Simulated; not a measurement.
Cs3SbO4 in 4 trial structures

Cs3SbO4 was placed in 4 structures, borrowed from other compounds or built from prototypes, and relaxed with PBEsol and then r2SCAN+rVV10, symmetry kept. Energies are static, from a final single point; gaps are the least over its mesh and special points. No spin polarisation and no zero-point or thermal terms; whether a cell exists isn't addressed.

```csv
start,ends in,volume (Å³/atom),"energy, r2SCAN+rVV10 (meV/atom)","gap, r2SCAN+rVV10 (eV)",shaken (PBEsol)
Mg3NiO4 type (No. 221),Pm-3m,21.15,1241,metal,falls 704 meV
Li3TaO4 type (No. 139),I4/mmm,21.72,549,metal,falls 502 meV
Na3PSe4 type (No. 217),I-43m,24.89,37,3.56,falls 74 meV
Li3SbS4 type (No. 121),I-42m,27.23,0,3.05,returns (8 atoms)
```
Energies count from the lowest cell; the last column tells what a randomly displaced small cell does when relaxed without symmetry, which tests only the distortions that fit it.

Of the symmetric cells the lowest is the one started from Li3SbS4 type (No. 121), which ends in I-42m (No. 121), 37 meV an atom below the next (Na3PSe4 type (No. 217)). With PBEsol alone and the shaken cells counted, the lowest of the cells computed is the shaken one from Na3PSe4 type (No. 217) (C2), about 19 meV an atom below the lowest symmetric cell, that from Li3SbS4 type (No. 121). Other structures, not tried here, could lie lower.

The falls are PBEsol's, in meV an atom on the shaken cell's own mesh; a cell that falls isn't a minimum, and its place in the table may change once it distorts.

The cells in order of energy (the first three):
- Li3SbS4 type (No. 121): I-42m, 27.23 Å³ an atom. Around Cs lie 4 O at 3.01 Å; around Cs lie 4 O at 2.89 Å; around Sb lie 4 O at 1.89 Å; around O lie 1 Sb at 1.89 Å and 3 Cs at 2.89–3.01 Å.
- Na3PSe4 type (No. 217): I-43m, 24.89 Å³ an atom. Cs is surrounded by 4 O at 3.01 Å; Sb is surrounded by 4 O at 1.90 Å; O is surrounded by 1 Sb at 1.90 Å and 3 Cs at 3.01 Å.
- Li3TaO4 type (No. 139): I4/mmm, 21.72 Å³ an atom. Around Cs lie 4 O at 2.62 Å; around Cs lie 6 O at 2.91–3.16 Å; around Sb lie 6 O at 1.89–2.62 Å; around O lie 4 Cs at 2.62–3.16 Å and 2 Sb at 2.62 Å; around O lie 1 Sb at 1.89 Å and 4 Cs at 2.91 Å.

The lowest symmetric cell:
```
Cs Sb O
1.0
    -3.08365    3.08365    5.72654
     3.08365   -3.08365    5.72654
     3.08365    3.08365   -5.72654
Cs Sb O
3 1 4
Direct
  0.50000 0.50000 0.00000
  0.75000 0.25000 0.50000
  0.25000 0.75000 0.50000
  0.00000 0.00000 0.00000
  0.72825 0.08319 0.00000
  0.08319 0.72825 0.00000
  0.27175 0.27175 0.35494
  0.91681 0.91681 0.64506
```

No spin-orbit coupling is included; it can move band edges with weight on the heavy atoms by tenths of an eV.

Wall-clock times with 8 atoms in the input: r2SCAN+rVV10 single point (4 runs), 67 to 92 s each; r2SCAN+rVV10 relaxation (4 runs), 2.5 to 5.1 min each; PBEsol relaxation (8 runs), 82 s to 14 min each. They ran on 4 threads of Intel Xeon at 2.5 GHz (Skylake/Cascade Lake). Launch command: `dft run input.yaml --threads 4 --pin off --max-ram 4608MiB --backend cpu --events-out ev --progress --plain --runs-dir out`. The times give a sense of scale, and aren't a controlled comparison. The hosts were shared with other jobs. The program was a development build.
